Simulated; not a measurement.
This is a relaxation of cell and atoms with the program on In₄BiN₃ as one 8-atom ordering (P-43m) on the zincblende lattice; the level of theory is r2SCAN. The starting cell comes from a relaxation with PBE.

```yaml
crystal:
  lattice:
    - [5.4959138113, 0.0, 0.0]
    - [0.0, 5.4959138113, 0.0]
    - [0.0, 0.0, 5.4959138113]
  atoms:
    - { symbol: "N", position: [0.5, 0.0, 0.0] }
    - { symbol: In, position: [0.2149203644, 0.7850796356, 0.7850796356] }
    - { symbol: "N", position: [0.0, 0.5, 0.0] }
    - { symbol: In, position: [0.7850796356, 0.2149203644, 0.7850796356] }
    - { symbol: "N", position: [0.0, 0.0, 0.5] }
    - { symbol: In, position: [0.7850796356, 0.7850796356, 0.2149203644] }
    - { symbol: Bi, position: [0.5, 0.5, 0.5] }
    - { symbol: In, position: [0.2149203644, 0.2149203644, 0.2149203644] }
kpoints:
  mp_grid: { grid: [4, 4, 4] }
hamiltonian:
  xc: r2scan
scf:
  occupations: { method: fermi_dirac, width: 0.02 }
relax:
  f_tol: 0.005
  cell: {}
output:
  write_density: true
  write_potential: true
  elf: true
  volumetric_format: npy
```

The trajectory has 6 recorded frames, each with positions in Å and forces in eV/Å. Some frames, the last among them, repeat a geometry solved again on a basis re-selected at its cell; pressure is positive in compression.

Step 1: energy 0.0 meV/atom from step 1, largest force component 0.041 eV/Å, pressure -3.00 GPa
```xyz
8
Lattice="5.4959 0.0000 0.0000 0.0000 5.4959 0.0000 0.0000 0.0000 5.4959" Properties=species:S:1:pos:R:3:forces:R:3 pbc="T T T"
N     2.7480    0.0000    0.0000    0.0000    0.0000    0.0000
In    1.1812    4.3147    4.3147    0.0409   -0.0409   -0.0409
N     0.0000    2.7480    0.0000    0.0000    0.0000    0.0000
In    4.3147    1.1812    4.3147   -0.0409    0.0409   -0.0409
N     0.0000    0.0000    2.7480    0.0000    0.0000    0.0000
In    4.3147    4.3147    1.1812   -0.0409   -0.0409    0.0409
Bi    2.7480    2.7480    2.7480    0.0000    0.0000    0.0000
In    1.1812    1.1812    1.1812    0.0409    0.0409    0.0409
```

Step 2: energy -1.4 meV/atom from step 1, largest force component 0.235 eV/Å, pressure +2.34 GPa
```xyz
8
Lattice="5.3946 0.0000 0.0000 0.0000 5.3946 0.0000 0.0000 0.0000 5.3946" Properties=species:S:1:pos:R:3:forces:R:3 pbc="T T T"
N     2.6973    0.0000    0.0000    0.0000    0.0000    0.0000
In    1.1745    4.2200    4.2200   -0.2352    0.2352    0.2352
N     0.0000    2.6973    0.0000    0.0000    0.0000    0.0000
In    4.2200    1.1745    4.2200    0.2352   -0.2352    0.2352
N     0.0000    0.0000    2.6973    0.0000    0.0000    0.0000
In    4.2200    4.2200    1.1745    0.2352    0.2352   -0.2352
Bi    2.6973    2.6973    2.6973    0.0000    0.0000    0.0000
In    1.1745    1.1745    1.1745   -0.2352   -0.2352   -0.2352
```

Question: How does the relaxation go on, and where does it end?

Answer:
Step 3: energy -7.0 meV/atom from step 1, largest force component 0.023 eV/Å, pressure -0.12 GPa
```xyz
8
Lattice="5.4338 0.0000 0.0000 0.0000 5.4338 0.0000 0.0000 0.0000 5.4338" Properties=species:S:1:pos:R:3:forces:R:3 pbc="T T T"
N     2.7169    0.0000    0.0000    0.0000    0.0000    0.0000
In    1.1662    4.2676    4.2676    0.0229   -0.0229   -0.0229
N     0.0000    2.7169    0.0000    0.0000    0.0000    0.0000
In    4.2676    1.1662    4.2676   -0.0229    0.0229   -0.0229
N     0.0000    0.0000    2.7169    0.0000    0.0000    0.0000
In    4.2676    4.2676    1.1662   -0.0229   -0.0229    0.0229
Bi    2.7169    2.7169    2.7169    0.0000    0.0000    0.0000
In    1.1662    1.1662    1.1662    0.0229    0.0229    0.0229
```

Step 4: energy -7.1 meV/atom from step 1, largest force component 0.006 eV/Å, pressure -0.01 GPa
```xyz
8
Lattice="5.4322 0.0000 0.0000 0.0000 5.4322 0.0000 0.0000 0.0000 5.4322" Properties=species:S:1:pos:R:3:forces:R:3 pbc="T T T"
N     2.7161    0.0000    0.0000    0.0000    0.0000    0.0000
In    1.1675    4.2647    4.2647   -0.0064    0.0064    0.0064
N     0.0000    2.7161    0.0000    0.0000    0.0000    0.0000
In    4.2647    1.1675    4.2647    0.0064   -0.0064    0.0064
N     0.0000    0.0000    2.7161    0.0000    0.0000    0.0000
In    4.2647    4.2647    1.1675    0.0064    0.0064   -0.0064
Bi    2.7161    2.7161    2.7161    0.0000    0.0000    0.0000
In    1.1675    1.1675    1.1675   -0.0064   -0.0064   -0.0064
```

Step 5: energy -7.1 meV/atom from step 1, largest force component 0.000 eV/Å, pressure 0.00 GPa
```xyz
8
Lattice="5.4318 0.0000 0.0000 0.0000 5.4318 0.0000 0.0000 0.0000 5.4318" Properties=species:S:1:pos:R:3:forces:R:3 pbc="T T T"
N     2.7159    0.0000    0.0000    0.0000    0.0000    0.0000
In    1.1671    4.2647    4.2647   -0.0001    0.0001    0.0001
N     0.0000    2.7159    0.0000    0.0000    0.0000    0.0000
In    4.2647    1.1671    4.2647    0.0001   -0.0001    0.0001
N     0.0000    0.0000    2.7159    0.0000    0.0000    0.0000
In    4.2647    4.2647    1.1671    0.0001    0.0001   -0.0001
Bi    2.7159    2.7159    2.7159    0.0000    0.0000    0.0000
In    1.1671    1.1671    1.1671   -0.0001   -0.0001   -0.0001
```

Step 6: energy -6.9 meV/atom from step 1, largest force component 0.000 eV/Å, pressure 0.00 GPa
```xyz
8
Lattice="5.4318 0.0000 0.0000 0.0000 5.4318 0.0000 0.0000 0.0000 5.4318" Properties=species:S:1:pos:R:3:forces:R:3 pbc="T T T"
N     2.7159    0.0000    0.0000    0.0000    0.0000    0.0000
In    1.1671    4.2647    4.2647   -0.0001    0.0001    0.0001
N     0.0000    2.7159    0.0000    0.0000    0.0000    0.0000
In    4.2647    1.1671    4.2647    0.0001   -0.0001    0.0001
N     0.0000    0.0000    2.7159    0.0000    0.0000    0.0000
In    4.2647    4.2647    1.1671    0.0001    0.0001   -0.0001
Bi    2.7159    2.7159    2.7159    0.0000    0.0000    0.0000
In    1.1671    1.1671    1.1671   -0.0001   -0.0001   -0.0001
```

In 5 steps the volume changed by -3.5 %; between the first SCF and the last, each on a basis chosen for its cell, the energy fell by 6.9 meV an atom. Final cell: space group P-43m (No. 215), cubic; conventional cell a = 5.432 Å, 20.03 Å³ an atom. Around N lie 4 In at 2.26 Å; around In lie 3 N at 2.26 Å and 1 Bi at 2.68 Å; around Bi lie 4 In at 2.68 Å.

Run as `dft run input.yaml --threads 2 --pin off --max-ram 20275MiB --backend cpu --events-out ev --progress --plain --runs-dir out`. Wall time 34 s on 2 threads of AMD EPYC 7R13 Processor (Zen 3), on a shared host; peak host memory 1.1 GiB.

Simulation only: spin-unpolarised, and no claim that this is the phase found in nature.
